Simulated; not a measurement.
A sheet of TaSeS under strain

A free-standing layer, 3 atoms in a cell of 3.401 × 3.401 Å at 120° (1T type), 3.20 Å between its outer nuclei, built from a prototype, its stability not tested in these runs. The program: PBE+D3(BJ), PAW, 420 eV, 15×15×1 mesh. It is strained by x per cent equally along both axes, atoms relaxed; y is the tensile stress along x per length. The small cell can't ripple, as a free sheet would under compression.

| x (%) | y (N/m) | vacuum level over E_F (eV) |
| --- | --- | --- |
| -4.0 | -5.08 | 5.10 |
| -2.0 | -2.41 | 5.03 |
| 0.0 | 0.00 | 5.03 |
| 2.0 | 2.12 | 5.05 |
| 4.0 | 3.83 | 5.07 |
| 7.0 | ? | ? |

Q: Fit y = c1 x + c2 x² to the other rows, give the stiffness, and predict the missing row.

A: Least squares on the rows shown. y = 1.117 x − 0.03890 x². The stiffness C11 + C12 is 100 c1 = 112 N/m, and the parabola would peak at x = 14 %, far outside the rows, so that is no strength. At x = 7.0 the fit asked for gives 5.91 N/m. The run gave 5.79 N/m, so the fit is 0.12 N/m too high, 1.1 % of the span of the series, against an rms of 0.02 N/m on the fitted rows. The row lies outside the fitted range. With a term in x³ added, a fit to the same known rows predicts 5.53 N/m, which misses by about as much or more on the other side: the known rows don't fix the higher terms.

In the withheld run the vacuum level lies 5.09 eV over E_F. Spin polarisation was left out, and a magnetic state may lie lower. Spin–orbit coupling is left out, which can shift energies with elements as heavy as these.

Wall time of the runs with 3 atoms in the input, where recorded: PBE+D3(BJ) relaxation (5 runs), 1.7 to 1.9 min each; PBE+D3(BJ) cell relaxation, 1.9 min. They ran on one thread (processor not recorded). Each time covers all that its run computed. The program was a development build.
